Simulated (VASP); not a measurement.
# MgPt: relaxation of cell and atoms with PBE

Crystal: MgPt.

```
Mg Pt
1.0
     3.20530    0.00000    0.00000
    -1.60265    2.77587    0.00000
     0.00000    0.00000    3.19730
Mg Pt
1 1
Direct
  0.66667 0.33333 0.00000
  0.00000 0.00000 0.50000
```

The cell was built by a generator and needn't be a form met in nature.

```json
{
  "Program": "VASP 6.6.1",
  "Task": "relaxation of cell and atoms",
  "Functional": "PBE",
  "Potentials or basis": "VASP PAW PBE potentials, release 64 (Mg, Pt)",
  "Cutoff": "600 eV",
  "k mesh": "10 × 10 × 8",
  "Occupations": "methfessel-paxton, width 0.2 eV",
  "Spin": "no spin polarisation",
  "Further INCAR settings": "ALGO = Fast; EDIFF = 1e-06; IBRION = 2; EDIFFG = -0.005; NSW = 60; ISIF = 3"
}
```

The relaxed volume is 16.39 Å³/atom and the relaxed cell is a = 2.986 Å, b = 2.986 Å, c = 4.243 Å, α = 90.00°, β = 90.00°, γ = 120.00°. The space group after relaxing (to 0.05 Å) is P-6m2 (No. 187). The energy gained by relaxing is 529.2 meV/atom and the ionic steps are 15. The pressure after relaxing is 0.0 GPa and the band gap on the k mesh is none (metal or under the smearing width).

The path:
```
step  energy change (eV)  largest force (eV/Å)  pressure (GPa)  volume (Å³)
   1              0.0000                0.0000           38.09        28.45
   2             -0.3243                0.0000          -12.49        44.72
   3             -0.7455                0.0000           -0.67        36.19
   4             -0.7458                0.0000           -0.28        36.02
   5             -0.7559                0.0000           -0.42        35.91
   6             -0.8069                0.0000           -1.06        35.53
   7             -0.9335                0.0000           -1.63        34.61
   8             -1.0441                0.0000            1.83        32.17
   9             -1.0509                0.0000           -0.57        33.09
  10             -1.0585                0.0000            0.20        32.72
  11             -1.0581                0.0000            0.42        32.63
  12             -1.0526                0.0000           -2.46        33.50
  13             -1.0584                0.0000           -0.16        32.79
  14             -1.0579                0.0000            0.27        32.73
  15             -1.0585                0.0000           -0.02        32.77
```

Final structure:
```
Mg Pt
1.0
     2.98642    0.00000    0.00000
    -1.49321    2.58631    0.00000
     0.00000    0.00000    4.24298
Mg Pt
1 1
Direct
  0.66667 0.33333 0.00000
  0.00000 0.00000 0.50000
```

Levels at points of the mesh, in eV from the Fermi level:
| k point | band 4 | band 5 | band 6 | band 7 | band 8 | band 9 |
| --- | --- | --- | --- | --- | --- | --- |
| (0.00, 0.00, 0.00) | -2.98 | -1.72 | -1.72 | 0.24 | 4.27 | 12.76 |
| (0.50, 0.00, 0.00) | -2.25 | -1.82 | -0.43 | 1.75 | 5.30 | 6.37 |
| (0.00, 0.00, 0.50) | -2.97 | -2.97 | -1.81 | -1.81 | 9.45 | 14.13 |
| (0.50, 0.00, 0.50) | -2.36 | -0.61 | -0.43 | 0.11 | 2.91 | 4.11 |

Run time: 3.6 min on 1 thread of Intel(R) Xeon(R) Platinum 8559C (Emerald Rapids), on a shared host, peak memory 0.19 GiB.

Caveat: the volume moved by over 15 % at a fixed basis, so the end points are rough. Spin-orbit coupling is left out, which matters for the levels of Pt.
